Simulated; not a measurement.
Method: DFT PBE, scalar-relativistic, plane waves, PAW. All cells share a 420 eV cutoff and Γ-centred k meshes spaced at most about 0.3 Å⁻¹ (about 0.25 or finer for metals, 2π included). No spin polarisation in the final relaxations.

Temperature and zero-point effects are left out.

Two forms of Ta2Si2Ge were relaxed alike.

A.

Space group P-3m1 (No. 164). a = 3.012 Å, b = 3.012 Å, c = 10.684 Å, α = 90.00°, β = 90.00°, γ = 120.00°
| atom | site | symmetry | x | y | z |
| --- | --- | --- | --- | --- | --- |
| Ta | 2d | 3m. | 0.3333 | 0.6667 | 0.7070 |
| Si | 2c | 3m. | 0.0000 | 0.0000 | 0.1085 |
| Ge | 1b | -3m. | 0.0000 | 0.0000 | 0.5000 |

B.

Space group I4/mmm (No. 139). a = 3.349 Å, b = 3.349 Å, c = 17.685 Å, α = 90.00°, β = 90.00°, γ = 90.00°
```tsv
atom	site	symmetry	x	y	z
Ta	4e	4mm	0.0000	0.0000	0.2018
Si	4e	4mm	0.5000	0.5000	0.1416
Ge	2b	4/mmm	0.5000	0.5000	0.0000
```

Problem. Which is lower in energy, and by how much?

Solution. A is lower, by 64 meV/atom. A has space group P-3m1 (No. 164), 16.8 Å³/atom and no gap on its mesh; B has space group I4/mmm (No. 139), 19.8 Å³/atom and no gap. Counting Si or Ta atoms around Ge (for each partner element, those within 1.25 times its shortest distance or 1.15 times the sum of covalent radii, where it is the nearest in units of that sum or under 1.3), A has Ge 6 and B has Ge 2. A holds Si–Si pairs (shortest 2.32 Å); in B the shortest Si–Si distance is 3.35 Å. The denser one is the lower, and pressure would at first widen the difference. Even the lower one lies +0.04 eV/atom against the reference forms of the elements (uncorrected), so neither is stable at this level. Both come from invented guesses. A third cell relaxed alike, in Cm, lies 127 meV/atom below the lower of the two; the P-3m1 cell fell into it when its atoms were moved at random.

These runs have no spin–orbit coupling, which can matter for Ta. Cells relaxed within their symmetry can be saddle points.

Run times: 3 of the runs behind this (PBE cell relaxation; inputs of 5 atoms) took 97 s to 13 min of wall time each, on one thread of Intel Xeon at 2.5 GHz (Skylake/Cascade Lake). Launch command: `dft run input.yaml --threads 1 --pin off --max-ram 2560MiB --backend cpu --events-out ev --progress --plain --runs-dir out`. The hosts were shared, and the program was a development build.
